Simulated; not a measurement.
**YbO (CsCl type): how the settings move a single-point run**

Question: which choices in the input matter for YbO (CsCl type)?

Computed with an electronic-structure code (reference: DFT, PBE, all-electron LAPW, scalar-relativistic, unless a step's input says otherwise).

1 further run of the same task is left out (it didn't finish).

**1. The system as given**

It takes space group Pm-3m (No. 221, cubic). The conventional cell has a = 2.361 Å, b = 2.361 Å, c = 2.361 Å, α = 90.00°, β = 90.00°, γ = 90.00°. Yb (site symmetry m-3m) is surrounded by 8 O at 2.04 Å. Around O (site symmetry m-3m) lie 8 Yb at 2.04 Å.

As a file:

```xyz
2
Lattice="2.3605 0.0000 0.0000 0.0000 2.3605 0.0000 0.0000 0.0000 2.3605" Properties=species:S:1:pos:R:3 pbc="T T T"
Yb    0.0000    0.0000    0.0000
O     1.1803    1.1803    1.1803
```

**2. Baseline**

Input file input.yaml:

```yaml
crystal:
  lattice:
    - [2.3605025563, 0.0, 0.0]
    - [0.0, 2.3605025563, 0.0]
    - [0.0, 0.0, 2.3605025563]
  atoms:
    - { symbol: Yb, position: [0.0, 0.0, 0.0] }
    - { symbol: O, position: [0.5, 0.5, 0.5] }
kpoints:
  mp_grid: { grid: [12, 12, 12] }
scf:
  occupations: { method: fermi_dirac, width: 0.08 }
hamiltonian:
  xc: pbe
  pseudopotentials: { kind: all_electron, lapw: { basis_error: 0.001 } }
output:
  forces: true
  stress: true
  eigenvalues: true
  populations: true
```

Started as:

```
> dft run input.yaml --threads 1 --pin off --max-ram 3072MiB --backend cpu --events-out ev --progress --plain --runs-dir out
```

The main lines of its log:

```text
[...]
Basis set: ecut = 500.0586969020437 eV, 341 PW (Γ), exchange–correlation at level 2
[...]
k-points: 84 of 1728
[...]
SCF iter   1: F=—  HF=-384591.770841 eV  |F-HF|=—  |Δ(HF+E_count)|=         —  Δρ=2.25e-1  dr2=5.84e0  ethr=1.17e-2  ⟨swp⟩=2.0  Hψ=16358  notcnv=0
preconditioner: auto → none  [metal: Δε(μ)=0.009 eV  Ē_g=19.869 eV  σ=0.080 eV  W_gap=0.03  n_scr=6 (ndim 8)  ℏωp=56.1 eV  f_vac=0.000  D(μ)=4.23/eV (n_scr^D=92)  sad-step TF]
SCF iter   2: F=—  HF=-384611.725314 eV  |F-HF|=—  |Δ(HF+E_count)|=    2.00e1  Δρ=1.00e-1  dr2=5.87e-1  ethr=1.17e-2  ⟨swp⟩=3.0  Hψ=7961  notcnv=0
[...]
SCF iter  10: F=—  HF=-384585.059015 eV  |F-HF|=—  |Δ(HF+E_count)|=   3.48e-5  Δρ=3.10e-5  dr2=4.27e-8  ethr=7.61e-9  ⟨swp⟩=3.0  Hψ=7574  notcnv=0
SCF iter  11: F=-384585.059016 eV  HF=-384585.059016 eV  |F-HF|=6.40e-8  |Δ(HF+E_count)|=   2.51e-7  Δρ=6.49e-6  dr2=4.13e-9  ethr=8.54e-11  ⟨swp⟩=3.0  Hψ=8397  notcnv=0
[...]
SCF converged after 11 iterations
Free energy (F): -384585.059016 eV
[...]
E sigma→0 (E₀):  -384585.042734 eV
[...]
Fermi energy:    40.737591 eV
[...]
  P = ⅓ Tr σ = 395.8706 GPa (3958.706 kbar)
[...]
```

Wall time 21 s (1 thread of Intel Xeon Platinum 8488C (Sapphire Rapids), shared host); peak memory 0.51 GiB.

**3. Variant: occupations.method gaussian, occupations.width 0.05**

input.yaml, as its differences from that of step 2:

```diff
@@ -11,3 +11,3 @@
 scf:
-  occupations: { method: fermi_dirac, width: 0.08 }
+  occupations: { method: gaussian, width: 0.05 }
 hamiltonian:
```

Started as:

```
> dft run input.yaml --threads 1 --pin off --max-ram 3072MiB --backend cpu --events-out ev --progress --plain --runs-dir out
```

The program printed, shortened:

```text
Yb: projections on atomic orbitals take those of the free atom 1s2 2s2 2p6 3s2 3p6 3d10 4s2 4p6 4d10 4f14 5s2 5p6 5d0 6s2, of charge +0.00 (hamiltonian.pseudopotentials.projection_atoms)
O: projections on atomic orbitals take those of the free atom 1s2 2s2 2p4, of charge +0.00 (hamiltonian.pseudopotentials.projection_atoms)
LAPW: plane waves up to 11.456 Å⁻¹, error target 1.0e-3 eV per atom; small_component_spin mean_spin; O in spheres of 0.864 Å, 8 of its electrons in bands, Dirac shells []; Yb in spheres of 1.180 Å, 42 of its electrons in bands, Dirac shells []
[...]
Pseudopotentials: kind: all_electron
Pseudopotential: Yb, LAPW, valence charge 42, Koelling and Harmon's equation, gaussian nucleus
Pseudopotential: O, LAPW, valence charge 8, Koelling and Harmon's equation, gaussian nucleus
Functional definition: PBE
[...]
Crystal: 2 atoms, lattice volume = 13.153 Å³
Basis set: ecut = 500.0586969020437 eV, 341 PW (Γ), exchange–correlation at level 2
Bands: 30, of which v1, the nominal top of the filled ones, is band 25 counted from 1 (24 counted from 0)
Symmetry: 48 space group operations
Space group: Pm-3m (ITA 221), of the structure as read, at distance tolerance 2.4e-5 Å
k-points: 84 of 1728
[...]
SCF iter   1: F=—  HF=-384591.728631 eV  |F-HF|=—  |Δ(HF+E_count)|=         —  Δρ=2.25e-1  dr2=5.85e0  ethr=1.17e-2  ⟨swp⟩=2.0  Hψ=16348  notcnv=0
[...]
the basis was enlarged: its passes take 881.2 KiB over the memory plan, 1 of 1 planned eigensolver slots
[...]
SCF iter  11: F=-384585.042852 eV  HF=-384585.042853 eV  |F-HF|=9.16e-8  |Δ(HF+E_count)|=   1.15e-7  Δρ=8.05e-6  dr2=6.69e-9  ethr=1.24e-10  ⟨swp⟩=3.0  Hψ=8167  notcnv=0
[...]
SCF converged after 11 iterations
Free energy (F): -384585.042852 eV
[...]
E sigma→0 (E₀):  -384585.041696 eV
Entropy (-TS):   -0.002313 eV (-1.157 meV/atom)
Fermi energy:    40.681720 eV
[...]
--- Forces (eV/Å), atoms counted from 1 ---
  atom   1  Yb     0.00000000    -0.00000000     0.00000000
  atom   2  O     -0.00000000    -0.00000000     0.00000000
[...]
--- Stress (GPa, compression-positive) ---
      395.977634      -0.000000       0.000000
       -0.000000     395.977634       0.000000
        0.000000       0.000000     395.977634
  P = ⅓ Tr σ = 395.9776 GPa (3959.776 kbar)
--- Band table (eV; the first three rows and the last of 84) ---
[...]
--- Löwdin populations: 2 sites ---
  site symbol       q [e]
     0     Yb     69.7282
     1      O      8.2282
  spilling = 0.000559 (of n_electrons = 78.000000)
```

It took 22 s on 1 thread of Intel Xeon Platinum 8488C (Sapphire Rapids), shared host; peak memory 0.51 GiB.

Changing the smearing moves the energy by +0.5 meV/atom (σ→0 values).

**4. Comparison**

```
                                                   run     ending        energy change  pressure (GPa)  gap (eV)  force (eV/Å)  cycles  time
                                             reference  converged                    0           395.9      0.00          0.00      11  21 s
1: occupations.method gaussian, occupations.width 0.05  converged  +0.5 meV/atom (σ→0)           396.0      0.00          0.00      11  22 s
```

Residual by cycle in the longest SCF loop of each run; runs are numbered as in the table. The quantity is the density residual dr2, in eV.

```
cycle  reference    run 1
    1       5.84     5.85
    2      0.587    0.591
    3       0.13     0.13
    4      0.218    0.215
    5     0.0215   0.0196
    6    0.00526   0.0048
    7    0.00111  0.00146
    8     1.1e-4   1.3e-4
    9     3.8e-6   8.7e-6
   10     4.3e-8   6.2e-8
   11     4.1e-9   6.7e-9
```

**Reading.** Changing the smearing moves the energy by +0.5 meV/atom (σ→0 values). The structure is not at rest: the sound run finds 396 GPa, so these are no properties of the relaxed crystal. 
